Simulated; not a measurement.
# H started on an O site in monoclinic HfO2, 96 atoms, charge +1 (first site at 0.276, 0.629, 0.510 in fractions of the cell)

All numbers come from an electronic-structure code (PAW, plane waves, no spin–orbit coupling) at the single k point (¼, ¼, ¼) without its symmetry partners. The atoms were relaxed with PBEsol in a fixed cell; other functionals are single points on those atoms unless said otherwise. The valence top and gap of the host come from its small cell on a dense mesh, with the band extrema sought between the mesh points, lined up by the mean potential, PBEsol gap 3.97 eV, HSE06 gap 5.67 eV. The charge correction uses an assumed dielectric constant of 18.

Cell: a = 10.192 Å, b = 10.353 Å, c = 10.541 Å, α = 90.00°, β = 99.61°, γ = 90.00°.

Nearest atoms after relaxation, from the placed atom (for vacancies from the middle of the vacant sites): Hf at 2.18 Å, Hf at 2.20 Å, Hf at 2.32 Å, Hf at 2.36 Å, O at 2.47 Å, O at 2.48 Å, O at 2.54 Å, O at 2.61 Å.

Chemical potentials μ are those of reference phases of the elements at zero temperature by the same functional (the usual solids, diamond for C, grey Sn, and the molecules H2, N2, O2, F2, Cl2, Br2 and S8).

```
functional  E(defect) − E(host) − Σ nμ + q·E_VBM (eV)  monopole (eV)  alignment (eV)  formation energy at E_F = VBM (eV)  moment (μB)            wall time, shared host
    PBEsol                                       2.37           0.11           -0.06                                2.42  0 (no spin)  36 s on NVIDIA H100 (relaxation)
     HSE06                                       1.37           0.11           -0.06                                1.42  0 (no spin)            2.1 min on NVIDIA H100
```

HSE06 one-electron levels near the gap (the ten most localised at most), from the host's valence top, not corrected for the charge's images:

| level (eV) | spin | filling | atoms sharing it | element of the atom with most weight |
| --- | --- | --- | --- | --- |
| -0.15 | both | 2.00 | 29.6 | spread |
| -0.11 | both | 2.00 | 31.4 | spread |
| 5.70 | both | 0.00 | 20.6 | Hf |
| 5.88 | both | 0.00 | 50.1 | spread |

All elements are taken at their own reference at once; growth conditions shift these energies, within the limits that competing phases set.

One k point and a cell of this size can leave errors of several tenths of an eV in such numbers.
